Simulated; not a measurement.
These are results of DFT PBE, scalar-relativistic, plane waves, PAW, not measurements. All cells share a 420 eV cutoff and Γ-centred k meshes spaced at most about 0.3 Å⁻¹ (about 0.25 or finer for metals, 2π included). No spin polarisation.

These are static total energies at zero pressure.

Question: Order these relaxed structures of Sn3As by energy, lowest first, with the energy over the lowest of them.
A.

Space group P-3m1 (No. 164). a = 3.993 Å, b = 3.993 Å, c = 7.915 Å, α = 90.00°, β = 90.00°, γ = 120.00°
```json
{"atom": "Sn", "site": "2d", "symmetry": "3m.", "x": "0.3333", "y": "0.6667", "z": "0.2796"}
{"atom": "Sn", "site": "1a", "symmetry": "-3m.", "x": "0.0000", "y": "0.0000", "z": "0.0000"}
{"atom": "As", "site": "1b", "symmetry": "-3m.", "x": "0.0000", "y": "0.0000", "z": "0.5000"}
```

B.

Space group P6_3/mmc (No. 194). a = 6.654 Å, b = 6.654 Å, c = 5.356 Å, α = 90.00°, β = 90.00°, γ = 120.00°
```
atom  site  symmetry       x       y       z
  Sn    6h       mm2  0.3419  0.1710  0.7500
  As    2d      -6m2  0.6667  0.3333  0.2500
```

Answer: A (0 meV/atom), B (77 meV/atom). Forms: A P-3m1; B Ni3Sn (D0_19) type, P6_3/mmc. Counting Sn atoms around As (those within 1.25 times the shortest such distance or 1.15 times the sum of covalent radii; the shortest distance is added where it is long for a bond): A has As 6; B has As 12 from 3.3 Å. Origin: A, invented; B, reached from a Materials Project cell, among other starts. The lowest form computed isn't among them: it has space group R-3m (No. 166), 27.6 Å³/atom and lies 53 meV/atom below the best shown. Even the lowest of the cells shown lies +0.06 eV/atom against the elements.

In P-3m1 an odd number of electrons in the primitive cell allows no gap without spin; a larger cell or a magnetic state could open one. Cells relaxed within their symmetry can be saddle points. Some structure types and database cells were kept out of the candidates from the start, so a known form may be missing.
